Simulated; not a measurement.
# Ni in Cu(100), 2x2: scattering by a point defect, part 2 of 3

Wanted: the reflection from a plane of defects, Ni in Cu(100), 2x2, and the resistivity it implies.

unnamed code; plane-wave DFT, PBE, PAW files, collinear spin; ballistic transport by layer matching (Landauer), zero bias; PAW set soft_1 (the session's first sound run).

So far: The structure; Transmission at ideal sites.

## (2) Transmission at ideal sites (continued)

Electrostatic potential energy in the ca plane at fractional y = 0.250, with atoms of Cu and Ni within 0.2 Å of it. With pseudopotentials it is smooth inside the atoms' cores, unlike the true potential.

Ten even steps from '0' (-51 eV) to '9' (19 eV), each cell a mean:
```
99998899999999889999999988999999998899999999
99974469999997446999999744699999974479999997
99840038999984003899998400389999830038999983
99830027999983002799998300279999830027999983
99852258999985225899998522589999952258999985
99987789999998778999999877899999987789999998
99999999999999999999999999999999999999999999
99998899999999889999999988999999998899999999
99974469999997446999999766799999974479999997
99840038999984003899998689689999830038999983
99830027999983002799998699779999830027999983
99852258999985225899998677689999952258999985
99987789999998778999999877899999987789999998
99999999999999999999999999999999999999999999
```
Columns run along c (16.0 Å, from fractional 0.18 to 0.82 of the cell; values clipped at the 3rd and 97th percentile), rows up along a (5.1 Å). Atoms in or near the plane, at fractional coordinates: Cu at (0.25, 0.25), Cu at (0.25, 0.75), Cu at (0.39, 0.25), Cu at (0.39, 0.75), Ni at (0.54, 0.25), Cu at (0.54, 0.75), Cu at (0.68, 0.25), Cu at (0.68, 0.75).

Nearest the Fermi level spin up passes 3.44 of 3.65 channels of the lower lead and spin down 3.44 of 3.65.

## (3) Resistance at ideal sites

This step: plane-wave DFT, PBE, PAW files, collinear spin; ballistic transport by layer matching (Landauer), zero bias; area resistance of the defect plane and resistivity an atomic per cent; PAW set soft_1.

Numbers from this step:

```yaml
area_resistance: 0.05033 fΩ m²
t_over_the_leads_mean_channel_count: 0.9487
spin_asymmetry_gamma: 9.45e-6 (R down - R up) / (R down + R up)
resistivity_per_at_scaled_from_this_dense_plane_with_the_factor_3_over_4_for_isotropic_scattering: 0.8353 µΩ cm
```

Averaged over the energies near the Fermi level, 94.9 % of the channels pass, which makes 0.0503 fΩ m².

By hand, with means over the energies near the Fermi level: RA per spin = A (h/e²)(1/T − ½[1/N₁ + 1/N₂]); spin up: 26.14×10⁻²⁰ m² × 25 813 Ω × (1/3.438 − ½[1/3.623 + 1/3.623]) = 0.101 fΩ m²; spin down: 26.14×10⁻²⁰ m² × 25 813 Ω × (1/3.438 − ½[1/3.623 + 1/3.623]) = 0.101 fΩ m². The spins conduct in parallel, so 1/RA = 1/0.101 + 1/0.101 and RA = 0.0503 fΩ m²; γ = (0.101 − 0.101)/(0.101 + 0.101) = 0.

## (4) Relaxing the neighbours

The neighbours of the defect are let go while the lead's layers stay on their sites, since a lead must repeat to 0.01 Å.

This step: plane-wave DFT, PBE, PAW files, collinear spin; relaxation with the lead's layers held; PAW set soft_1.

The input, input.yaml:

```yaml
crystal:
  lattice:
    - [5.1123254594, 0.0, 0.0]
    - [0.0, 5.1123254594, 0.0]
    - [0.0, 0.0, 25.30472]
  atoms:
    - { symbol: Cu, position: [0.0, 0.0, 0.0357142857] }
    - { symbol: Cu, position: [0.0, 0.5, 0.0357142857] }
    - { symbol: Cu, position: [0.5, 0.0, 0.0357142857] }
    - { symbol: Cu, position: [0.5, 0.5, 0.0357142857] }
    - { symbol: Cu, position: [0.25, 0.25, 0.1071428571] }
    - { symbol: Cu, position: [0.25, 0.75, 0.1071428571] }
    - { symbol: Cu, position: [0.75, 0.25, 0.1071428571] }
    - { symbol: Cu, position: [0.75, 0.75, 0.1071428571] }
    - { symbol: Cu, position: [0.0, 0.0, 0.1785714286] }
    - { symbol: Cu, position: [0.0, 0.5, 0.1785714286] }
    - { symbol: Cu, position: [0.5, 0.0, 0.1785714286] }
    - { symbol: Cu, position: [0.5, 0.5, 0.1785714286] }
    - { symbol: Cu, position: [0.25, 0.25, 0.25] }
    - { symbol: Cu, position: [0.25, 0.75, 0.25] }
    - { symbol: Cu, position: [0.75, 0.25, 0.25] }
    - { symbol: Cu, position: [0.75, 0.75, 0.25] }
    - { symbol: Cu, position: [0.0, 0.0, 0.3214285714] }
    - { symbol: Cu, position: [0.0, 0.5, 0.3214285714] }
    - { symbol: Cu, position: [0.5, 0.0, 0.3214285714] }
    - { symbol: Cu, position: [0.5, 0.5, 0.3214285714] }
    - { symbol: Cu, position: [0.25, 0.25, 0.3928571429] }
    - { symbol: Cu, position: [0.25, 0.75, 0.3928571429] }
    - { symbol: Cu, position: [0.75, 0.25, 0.3928571429] }
    - { symbol: Cu, position: [0.75, 0.75, 0.3928571429] }
    - { symbol: Cu, position: [0.0, 0.0, 0.4642857143] }
    - { symbol: Cu, position: [0.0, 0.5, 0.4642857143] }
    - { symbol: Cu, position: [0.5, 0.0, 0.4642857143] }
    - { symbol: Cu, position: [0.5, 0.5, 0.4642857143] }
    - { symbol: Ni, position: [0.25, 0.25, 0.5357142857], spin: 1.0 }
    - { symbol: Cu, position: [0.25, 0.75, 0.5357142857] }
    - { symbol: Cu, position: [0.75, 0.25, 0.5357142857] }
    - { symbol: Cu, position: [0.75, 0.75, 0.5357142857] }
    - { symbol: Cu, position: [0.0, 0.0, 0.6071428571] }
    - { symbol: Cu, position: [0.0, 0.5, 0.6071428571] }
    - { symbol: Cu, position: [0.5, 0.0, 0.6071428571] }
    - { symbol: Cu, position: [0.5, 0.5, 0.6071428571] }
    - { symbol: Cu, position: [0.25, 0.25, 0.6785714286] }
    - { symbol: Cu, position: [0.25, 0.75, 0.6785714286] }
    - { symbol: Cu, position: [0.75, 0.25, 0.6785714286] }
    - { symbol: Cu, position: [0.75, 0.75, 0.6785714286] }
    - { symbol: Cu, position: [0.0, 0.0, 0.75] }
    - { symbol: Cu, position: [0.0, 0.5, 0.75] }
    - { symbol: Cu, position: [0.5, 0.0, 0.75] }
    - { symbol: Cu, position: [0.5, 0.5, 0.75] }
    - { symbol: Cu, position: [0.25, 0.25, 0.8214285714] }
    - { symbol: Cu, position: [0.25, 0.75, 0.8214285714] }
    - { symbol: Cu, position: [0.75, 0.25, 0.8214285714] }
    - { symbol: Cu, position: [0.75, 0.75, 0.8214285714] }
    - { symbol: Cu, position: [0.0, 0.0, 0.8928571429] }
    - { symbol: Cu, position: [0.0, 0.5, 0.8928571429] }
    - { symbol: Cu, position: [0.5, 0.0, 0.8928571429] }
    - { symbol: Cu, position: [0.5, 0.5, 0.8928571429] }
    - { symbol: Cu, position: [0.25, 0.25, 0.9642857143] }
    - { symbol: Cu, position: [0.25, 0.75, 0.9642857143] }
    - { symbol: Cu, position: [0.75, 0.25, 0.9642857143] }
    - { symbol: Cu, position: [0.75, 0.75, 0.9642857143] }
magnetization:
  spin_polarized: true
kpoints:
  mp_grid: { grid: [4, 4, 1] }
hamiltonian:
  xc: pbe
  pseudopotentials: { kind: paw, paw: { folder: soft_1 } }
scf:
  occupations: { method: fermi_dirac, width: 0.1 }
relax:
  f_tol: 0.03
  max_steps: 40
  constraints:
    - { sites: [0, 1, 2, 3, 4, 5, 6, 7, 8, 9, 10, 11, 12, 13, 14, 15, 40, 41, 42, 43, 44, 45, 46, 47, 48, 49, 50, 51, 52, 53, 54, 55] }
```

Launch:

```
> dft run input.yaml --threads 8 --pin off --max-ram 15360MiB --backend cpu --events-out ev --progress --plain --runs-dir out
```

Numbers of over 12 decimals in the logs are rounded to 6 here.

Log:

```text
Warning: crystal.symmetry: narrowed to the stabiliser of the relax constraints — unitary ops 16 → 8; lowered at sites 16, 17, 18, 19, 40, 41, 42, 43 (the operations that carried what is held of a site onto what its image site leaves free; the constrained walk keeps no symmetry that its constraints do not admit)
[...]
Crystal: 56 atoms, lattice volume = 661.361 Å³
Basis set: ecut = 420 eV, 12885 PW (Γ), exchange–correlation on 72×72×360 points (8 copies of the dense FFT grid, shifted against one another)
Bands: 639, of which v1, the nominal top of the filled ones, is band 532 counted from 1 (531 counted from 0)
Symmetry: 8 space group operations
k-points: 6 of 16
[...]
Starting moments: Σ|m| = 1 μB on 1 of 56 sites
[...]
SCF iter   1: F=—  HF=-370274.075473 eV  |F-HF|=—  |Δ(HF+E_count)|=         —  Δρ=1.37e-1 (↑1.36e-1 ↓1.37e-1)  dr2=3.09e2  dr2_m=3.47e-1  M=0.479 μB ∫|m|=0.757 μB  β_m=0.30  ethr=3.10e-3  ⟨swp⟩=4.7  Hψ=22470  notcnv=0  defer=35
[...]
SCF iter  18: F=-370224.687007 eV  HF=-370224.687012 eV  |F-HF|=4.79e-6  |Δ(HF+E_count)|=   1.84e-7  Δρ=1.33e-5 (↑1.33e-5 ↓1.29e-5)  dr2=4.36e-6  dr2_m=8.85e-10  M=0.000 μB ∫|m|=0.000 μB  ethr=4.65e-10  ⟨swp⟩=1.0  Hψ=21120  notcnv=0
[...]
SCF 1 converged in 18 iterations: F = -370224.687007 eV  dr2 = 4.36e-6
[...]
relax step   1: F+E_penalty+E_count = -370224.68700736 eV  Δ(F+E_penalty+E_count) = +0.000e0 eV  max|allowed force component| = 6.428e-2 eV/Å  Δτ_max = 0.0000 Å  (18 SCF iters, dr2 threshold 2.25e-5 eV, accepted)
[...]
Starting moments: Σ|m| = 1 μB on 1 of 56 sites; this step starts from the density that it was given
[...]
iter 1 solved again at ethr=7.94e-8 eV; its pass at ethr=3.10e-3 eV (dr2=8.45e-4 eV) is discarded
[...]
SCF iter  16: F=-370224.690094 eV  HF=-370224.690095 eV  |F-HF|=8.22e-8  |Δ(HF+E_count)|=   3.55e-9  Δρ=1.51e-6 (↑1.51e-6 ↓1.51e-6)  dr2=8.59e-8  dr2_m=2.13e-12  M=0.000 μB ∫|m|=0.000 μB  ethr=1.00e-12  ⟨swp⟩=1.0  Hψ=15586  notcnv=0
the starting moments were not kept: the SCF closed with an absolute magnetisation of 7.9e-8 μB, where they sum to 1 μB in size (1 site). That is at most 0.1 of that sum. Measured as dr2_m measures the in/out step, that magnetisation stands 1.9e-15 eV from none, at or under the dr2_threshold of 1.0e-7 eV: it is no larger than a step whose dr2_m would equal this threshold.
SCF 2 converged in 16 iterations: F = -370224.690094 eV  dr2 = 8.59e-8
relax step   2: F+E_penalty+E_count = -370224.69009449 eV  Δ(F+E_penalty+E_count) = -3.087e-3 eV  max|allowed force component| = 3.958e-2 eV/Å  Δτ_max = 0.0058 Å  (16 SCF iters, accepted)
SCF iter   1: F=—  HF=-370224.692934 eV  |F-HF|=—  |Δ(HF+E_count)|=         —  Δρ=4.29e-4 (↑4.28e-4 ↓4.29e-4)  dr2=2.32e-3  dr2_m=2.27e-5  M=0.000 μB ∫|m|=0.000 μB  β_m=0.65  ethr=2.13e-6  ⟨swp⟩=4.5  Hψ=16394  notcnv=0  defer=944
[...]
SCF iter  17: F=-370224.692148 eV  HF=-370224.692148 eV  |F-HF|=3.96e-9  |Δ(HF+E_count)|=   4.83e-9  Δρ=3.26e-7 (↑3.26e-7 ↓3.26e-7)  dr2=4.47e-9  dr2_m=1.95e-13  M=-0.000 μB ∫|m|=0.000 μB  ethr=1.31e-12  ⟨swp⟩=1.0  Hψ=18796  notcnv=0
[...]
SCF 3 converged in 17 iterations: F = -370224.692148 eV  dr2 = 4.47e-9
relax step   3: F+E_penalty+E_count = -370224.69214823 eV  Δ(F+E_penalty+E_count) = -2.054e-3 eV  max|allowed force component| = 2.946e-3 eV/Å  Δτ_max = 0.0097 Å  (17 SCF iters, accepted)
SCF converged after 17 iterations
Magnetization: -0.0000 μB (531.5000 up, 531.5000 down)
Absolute magnetization: 0.0000 μB (∫|ρ↑−ρ↓|, with the PAW one-centre terms)
[...]
Per-site moments (μB) at R_I (Å): [(-1.36491559624304e-10, 1.054417), (-1.3649142230140106e-10, 1.054417), (-1.3649160984438724e-10, 1.054417), (-1.3649147817465086e-10, 1.054417), (-2.620067591516446e-10, 1.054417), (2.4336146445824425e-10, 1.054417), (2.4336197936949627e-10, 1.054417), (-3.0766683822575985e-10, 1.054417), (-1.0631846213596261e-10, 1.054417), (-1.0631832824074122e-10, 1.054417), (-1.0631862370857506 [...]
Free energy (F): -370224.692148 eV
[...]
Internal energy: -370224.015690 eV  (E = F + TS)
E sigma→0 (E₀):  -370224.353919 eV
Entropy (-TS):   -0.676459 eV (-12.080 meV/atom)
Fermi energy:    16.391766 eV
[...]
--- Forces (eV/Å), atoms counted from 1 ---
  atom   1  Cu    -0.00142912    -0.00142912     0.00002811
  atom   2  Cu    -0.00142912     0.00142912     0.00002811
  atom   3  Cu     0.00142912    -0.00142912     0.00002811
  atom   4  Cu     0.00142912     0.00142912     0.00002811
  atom   5  Cu     0.00000000     0.00000000     0.00278805
  atom   6  Cu     0.00000000     0.00000000    -0.00119366
  atom   7  Cu     0.00000000     0.00000000    -0.00119366
  atom   8  Cu     0.00000000     0.00000000     0.00108990
  atom   9  Cu    -0.00024839    -0.00024839     0.00015446
  atom  10  Cu    -0.00024839     0.00024839     0.00015446
  atom  11  Cu     0.00024839    -0.00024839     0.00015446
  atom  12  Cu     0.00024839     0.00024839     0.00015446
  atom  13  Cu    -0.00000000     0.00000000     0.01939407
  atom  14  Cu     0.00000000     0.00000000     0.01112637
  atom  15  Cu     0.00000000     0.00000000     0.01112637
  atom  16  Cu     0.00000000     0.00000000     0.01578689
  atom  17  Cu    -0.00079864    -0.00079864    -0.00047525
  atom  18  Cu    -0.00079864     0.00079864    -0.00047525
  atom  19  Cu     0.00079864    -0.00079864    -0.00047525
  atom  20  Cu     0.00079864     0.00079864    -0.00047525
  atom  21  Cu    -0.00000000     0.00000000    -0.00078509
  atom  22  Cu     0.00000000     0.00000000     0.00059993
  atom  23  Cu     0.00000000     0.00000000     0.00059993
  atom  24  Cu     0.00000000     0.00000000     0.00294564
  atom  25  Cu    -0.00047541    -0.00047541    -0.00060168
  atom  26  Cu    -0.00047541     0.00047541    -0.00060168
  atom  27  Cu     0.00047541    -0.00047541    -0.00060168
  atom  28  Cu     0.00047541     0.00047541    -0.00060168
  atom  29  Ni     0.00000000     0.00000000     0.00004472
  atom  30  Cu    -0.00000000     0.00000000    -0.00004492
  atom  31  Cu    -0.00000000     0.00000000    -0.00004492
  atom  32  Cu    -0.00000000     0.00000000    -0.00012141
  atom  33  Cu    -0.00060475    -0.00060475     0.00051091
  atom  34  Cu    -0.00060475     0.00060475     0.00051091
  atom  35  Cu     0.00060475    -0.00060475     0.00051091
  atom  36  Cu     0.00060475     0.00060475     0.00051091
  atom  37  Cu     0.00000000     0.00000000    -0.00001967
  atom  38  Cu     0.00000000     0.00000000    -0.00039452
  atom  39  Cu    -0.00000000     0.00000000    -0.00039452
  atom  40  Cu    -0.00000000     0.00000000    -0.00179617
[...]
atom  45  Cu     0.00000000     0.00000000    -0.00182620
  atom  46  Cu     0.00000000     0.00000000     0.00301324
  atom  47  Cu     0.00000000     0.00000000     0.00301324
  atom  48  Cu    -0.00000000     0.00000000    -0.00490502
  atom  49  Cu    -0.00025798    -0.00025798     0.00049115
  atom  50  Cu    -0.00025798     0.00025798     0.00049115
  atom  51  Cu     0.00025798    -0.00025798     0.00049115
  atom  52  Cu     0.00025798     0.00025798     0.00049115
  atom  53  Cu    -0.00000000     0.00000000    -0.00281374
  atom  54  Cu     0.00000000     0.00000000     0.00114892
  atom  55  Cu     0.00000000     0.00000000     0.00114892
  atom  56  Cu     0.00000000     0.00000000    -0.00108479
  max |Σ_I F_I| component: 6.28e-6 eV/Å
--- Relaxed structure (3 steps of the walk, 3 accepted, 0 SCFs on fresh bases) ---
  F+E_penalty+E_count = -370224.69214823 eV   max|allowed force component| = 2.946e-3 eV/Å
  atoms:
    - { symbol: Cu, position: [0.0, 0.0, 0.035714] }
    - { symbol: Cu, position: [0.0, 0.500000, 0.035714] }
    - { symbol: Cu, position: [0.500000, 0.0, 0.035714] }
    - { symbol: Cu, position: [0.500000, 0.500000, 0.035714] }
    - { symbol: Cu, position: [0.250000, 0.250000, 0.107143] }
    - { symbol: Cu, position: [0.250000, 0.750000, 0.107143] }
    - { symbol: Cu, position: [0.750000, 0.250000, 0.107143] }
    - { symbol: Cu, position: [0.750000, 0.750000, 0.107143] }
    - { symbol: Cu, position: [0.0, 0.0, 0.178571] }
    - { symbol: Cu, position: [0.0, 0.500000, 0.178571] }
    - { symbol: Cu, position: [0.500000, 0.0, 0.178571] }
    - { symbol: Cu, position: [0.500000, 0.500000, 0.178571] }
    - { symbol: Cu, position: [0.250000, 0.250000, 0.250000] }
    - { symbol: Cu, position: [0.250000, 0.750000, 0.250000] }
    - { symbol: Cu, position: [0.750000, 0.250000, 0.250000] }
    - { symbol: Cu, position: [0.750000, 0.750000, 0.250000] }
    - { symbol: Cu, position: [-0.000124333, -0.000124333, 0.321583] }
    - { symbol: Cu, position: [-0.000124333, 0.500124, 0.321583] }
    - { symbol: Cu, position: [0.500124, -0.000124333, 0.321583] }
    - { symbol: Cu, position: [0.500124, 0.500124, 0.321583] }
    - { symbol: Cu, position: [0.250000, 0.250000, 0.392984] }
    - { symbol: Cu, position: [0.250000, 0.750000, 0.393106] }
    - { symbol: Cu, position: [0.750000, 0.250000, 0.393106] }
    - { symbol: Cu, position: [0.750000, 0.750000, 0.393437] }
    - { symbol: Cu, position: [0.00104762, 0.00104762, 0.464804] }
    - { symbol: Cu, position: [0.00104762, 0.498952, 0.464804] }
    - { symbol: Cu, position: [0.498952, 0.00104762, 0.464804] }
    - { symbol: Cu, position: [0.498952, 0.498952, 0.464804] }
    - { symbol: Ni, position: [0.250000, 0.250000, 0.535789] }
    - { symbol: Cu, position: [0.250000, 0.750000, 0.535788] }
    - { symbol: Cu, position: [0.750000, 0.250000, 0.535788] }
    - { symbol: Cu, position: [0.750000, 0.750000, 0.535787] }
    - { symbol: Cu, position: [0.00103932, 0.00103932, 0.606773] }
    - { symbol: Cu, position: [0.00103932, 0.498961, 0.606773] }
    - { symbol: Cu, position: [0.498961, 0.00103932, 0.606773] }
    - { symbol: Cu, position: [0.498961, 0.498961, 0.606773] }
    - { symbol: Cu, position: [0.250000, 0.250000, 0.678576] }
    - { symbol: Cu, position: [0.250000, 0.750000, 0.678470] }
    - { symbol: Cu, position: [0.750000, 0.250000, 0.678470] }
    - { symbol: Cu, position: [0.750000, 0.750000, 0.678153] }
    - { symbol: Cu, position: [0.0, 0.0, 0.750000] }
[...]
- { symbol: Cu, position: [0.250000, 0.250000, 0.821429] }
    - { symbol: Cu, position: [0.250000, 0.750000, 0.821429] }
    - { symbol: Cu, position: [0.750000, 0.250000, 0.821429] }
    - { symbol: Cu, position: [0.750000, 0.750000, 0.821429] }
    - { symbol: Cu, position: [0.0, 0.0, 0.892857] }
    - { symbol: Cu, position: [0.0, 0.500000, 0.892857] }
    - { symbol: Cu, position: [0.500000, 0.0, 0.892857] }
    - { symbol: Cu, position: [0.500000, 0.500000, 0.892857] }
    - { symbol: Cu, position: [0.250000, 0.250000, 0.964286] }
    - { symbol: Cu, position: [0.250000, 0.750000, 0.964286] }
    - { symbol: Cu, position: [0.750000, 0.250000, 0.964286] }
    - { symbol: Cu, position: [0.750000, 0.750000, 0.964286] }
```

The job ended after 27 min (8 threads of Arm Neoverse N1, shared host; peak memory 7.4 GiB).

Relaxation path:

```
step  energy less that of the first step (eV)  largest force component (eV/Å)
   1                                   0.0000                          0.0643
   2                                  -0.0031                          0.0396
   3                                  -0.0051                          0.0029
```

The atoms that moved most (Å):

```
atom      dx      dy      dz  length
Cu28  -0.005  -0.005   0.013   0.015
Cu26   0.005  -0.005   0.013   0.015
Cu27  -0.005   0.005   0.013   0.015
Cu25   0.005   0.005   0.013   0.015
Cu24   0.000   0.000   0.015   0.015
Cu36  -0.005  -0.005  -0.009   0.012
Cu34   0.005  -0.005  -0.009   0.012
Cu35  -0.005   0.005  -0.009   0.012
```

Numbers from this step:

- free energy: -370224.6921 eV
- energy at zero smearing: -370224.3539 eV

The largest force component on a free atom ends at 0.0029 eV/Å, under the tolerance of 0.03, after 3 steps.

(Continued in part 3 of 3.)

[Logs are printed without paths, hosts, clocks, repeated set-up lines and the standing remarks that a program may print on its own settings, such as how far it seeks lower states.]

[Hosts, paths, dates, database ids (printed as entryN), source tags and the programs' standing remarks are cut or masked in the printed files.]
